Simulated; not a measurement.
Method: DFT PBE, scalar-relativistic, plane waves, PAW. Cutoff 420 eV, Γ-centred meshes of about 0.25 Å⁻¹ or finer for metals and 0.3 Å⁻¹ for insulators (2π included), Gaussian smearing. No spin polarisation.

Temperature and zero-point effects are left out.

Two forms of ZrIn₂Te₂ were relaxed alike.

A.

Space group P-6m2 (No. 187). a = 3.845 Å, b = 3.845 Å, c = 12.021 Å, α = 90.00°, β = 90.00°, γ = 120.00°
```tsv
atom	site	symmetry	x	y	z
Zr	1b	-6m2	0.0000	0.0000	0.5000
In	2h	3m.	0.3333	0.6667	0.8712
Te	2i	3m.	0.6667	0.3333	0.6574
```

B.

Space group P-3m1 (No. 164). a = 3.883 Å, b = 3.883 Å, c = 11.980 Å, α = 90.00°, β = 90.00°, γ = 120.00°
| atom | site | symmetry | x | y | z |
| --- | --- | --- | --- | --- | --- |
| Zr | 1b | -3m. | 0.0000 | 0.0000 | 0.5000 |
| In | 2c | 3m. | 0.0000 | 0.0000 | 0.1313 |
| Te | 2d | 3m. | 0.3333 | 0.6667 | 0.3442 |

**Question.** Which is lower in energy, and by how much?

**Answer.** B is lower, by 13 meV/atom. A has space group P-6m2 (No. 187), 30.8 Å³/atom and no gap on its mesh; B has space group P-3m1 (No. 164), 31.3 Å³/atom and no gap. Counting Te atoms around In and Zr (those within 1.25 times the shortest such distance or 1.15 times the sum of covalent radii, 1.27 where that leaves under three; the shortest distance is added where it exceeds 1.18 times the sum of covalent radii), A and B both have Zr 6, In 3 from 3.4 Å. Both come from trial cells of a structure search, whose lowest cell (R-3m, 29.9 Å³/atom) lies 33 meV/atom below the lower of the two.

The k mesh leaves some 4 meV/atom of noise in the energy of each metallic cell. Spin–orbit coupling, which can matter for Te, is left out. A magnetic state wasn't ruled out in cells without spin, among them P-6m2. Trial moments fell under 0.15 μB along the way in P-3m1; another start might hold them. Cells relaxed within their symmetry can be saddle points. Some structure types and database cells were kept out of the candidates from the start, so a known form may be missing.

Wall times with 5 atoms in the input, where recorded: PBE single point (2 runs), 25 to 43 s each; PBE cell relaxation (3 runs), 3 to 7.3 min each. They ran on one thread of Intel Xeon Platinum 8259CL (Skylake/Cascade Lake). Launch command: `dft run input.yaml --threads 1 --pin off --max-ram 2560MiB --backend cpu --events-out ev --progress --plain --runs-dir out`. The times give a sense of scale, and aren't a controlled comparison. The hosts were shared, and the program was a development build.
